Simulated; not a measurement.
All numbers below come from DFT PBE, scalar-relativistic, plane waves, PAW. Settings: cutoff 420 eV, Γ-centred meshes spaced at most about 0.3 Å⁻¹, and about 0.25 Å⁻¹ or finer for metals (2π included), Gaussian smearing. No spin polarisation.

All energies are static (0 K, no zero-point motion).

Question: Which of these relaxed structures of MgBe₂S₃ is the lowest in energy?
A.

```xyz
6
Lattice="3.3436 0.0000 0.0000 0.0000 3.3436 0.0000 0.0000 0.0000 11.3963" Properties=species:S:1:pos:R:3 pbc="T T T"
Mg    0.0000    0.0000    0.0000
Be    0.0000    1.6718    6.4918
Be    1.6718    0.0000    4.9044
S     1.6718    1.6718    0.0000
S     0.0000    1.6718    4.4303
S     1.6718    0.0000    6.9660
```

B.

```xyz
6
Lattice="3.4032 0.0000 0.0000 -1.7016 2.9473 0.0000 0.0000 0.0000 8.4568" Properties=species:S:1:pos:R:3 pbc="T T T"
Mg    0.0000    0.0000    0.0000
Be    0.0000    1.9649    5.5778
Be    1.7016    0.9824    2.8790
S     0.0000    1.9649    1.6339
S     0.0000    0.0000    4.2284
S     1.7016    0.9824    6.8228
```

C.

```xyz
6
Lattice="6.1416 0.0000 0.0000 -3.0708 5.3187 0.0000 0.0000 0.0000 3.0140" Properties=species:S:1:pos:R:3 pbc="T T T"
Mg    0.0000    0.0000    0.0000
Be    0.0000    3.5458    0.0000
Be    3.0708    1.7729    0.0000
S     3.0708    0.0000    1.5070
S    -1.5354    2.6594    1.5070
S     1.5354    2.6594    1.5070
```

Answer: B. The next of these, A, lies 107 meV/atom higher. Forms: B P-3m1; A P-4m2; C P6/mmm. Counting S atoms around Be and Mg (those within 1.25 times the shortest such distance or 1.15 times the sum of covalent radii; a plus sign parts nearer from farther groups; the shortest distance is added where it is long for a bond): B has Mg 6, Be 6; A has Mg 4, Be 1+4; C has Mg 12 from 3.4 Å, Be 6. All come from invented guesses.

Weakly bound directions are ill-defined at this level, which has no dispersion term (P-4m2), and this can change margins and order among such cells. Cells relaxed within their symmetry can be saddle points. Some candidate types were left out of the draw beforehand, so a known form may be missing.
